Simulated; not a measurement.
## From the elastic tensor of SiB$_{3}$ to moduli and sound speeds

Computed with DFT PBE, scalar-relativistic, plane waves, PAW. Cutoff 420 eV, 6×6×6 k-points (Γ-centred), Gaussian smearing of 0.10 eV. No spin polarisation.

Space group R-3m (No. 166), trigonal, a = 6.267 Å, c = 13.054 Å. Around Si on its first site lie 3 B at 2.03 Å and 1 Si at 2.28 Å; Si on its second site is surrounded by 6 B at 2.06–2.08 Å; B on its first site is surrounded by 4 B at 1.76–1.83 Å and 2 Si at 2.06–2.08 Å; B on its second site is surrounded by 5 B at 1.76–1.93 Å and 1 Si at 2.03 Å.

The structure comes from a proposed guess, relaxed at this level; another structure or a mixture of phases may lie lower. In a metal, frequencies and elastic constants depend on the k mesh and the smearing, soft modes and shear constants most.

Relaxed-ion constants (GPa, on the Cartesian axes of the calculation):
```
327.6 137.6  69.7 -41.3   0.0   0.0
137.6 327.6  69.7  41.3   0.0   0.0
 69.6  69.6 419.4   0.0   0.0   0.0
-41.4  41.4   0.0  81.2   0.0   0.0
  0.0   0.0   0.0   0.0  81.2 -41.4
  0.0   0.0   0.0   0.0 -41.3  95.0
```

Density 2.716 g/cm³; 16 atoms in 147.99 Å³.

With S = C⁻¹: B_V = (C11+C22+C33+2(C12+C13+C23))/9, G_V = (C11+C22+C33−C12−C13−C23+3(C44+C55+C66))/15, 1/B_R = S11+S22+S33+2(S12+S13+S23), 15/G_R = 4(S11+S22+S33−S12−S13−S23)+3(S44+S55+S66); Hill is their mean. Then v_l = √((B+4G/3)/ρ), v_t = √(G/ρ), v_m = [(2/v_t³+1/v_l³)/3]^(−1/3) and Θ = (ħ/k_B)·v_m·(6π²n/V)^(1/3) for n atoms in the volume V; E = 9BG/(3B+G), ν = (3B−2G)/(2(3B+G)) and A^U = 5G_V/G_R + B_V/B_R − 6.

| Quantity | Value |
| --- | --- |
| Bulk modulus, Voigt / Reuss / Hill | 180.9 / 180.8 / 180.9 GPa |
| Shear modulus, Voigt / Reuss / Hill | 104.7 / 77.5 / 91.1 GPa |
| Young's modulus | 234 GPa |
| Poisson ratio | 0.284 |
| Pugh ratio B/G | 1.99 (over 1.75, the rule of thumb for ductile) |
| Universal anisotropy index | 1.76 |
| Longitudinal and transverse sound speeds | 10550 and 5791 m/s |
| Debye temperature from the mean sound speed | 916 K |

Run time: the PBE elastic-constant run behind this (16 atoms in its input) needed 6.4 min (wall time) on one thread of AMD EPYC 9R45 (Zen 5), with a peak memory of 0.71 GiB. Launch command: `dft run input.yaml --threads 1 --pin off --max-ram 2560MiB --backend cpu --events-out ev --progress --plain --runs-dir out`. The host was shared, so the time is rough. The program was a development build.
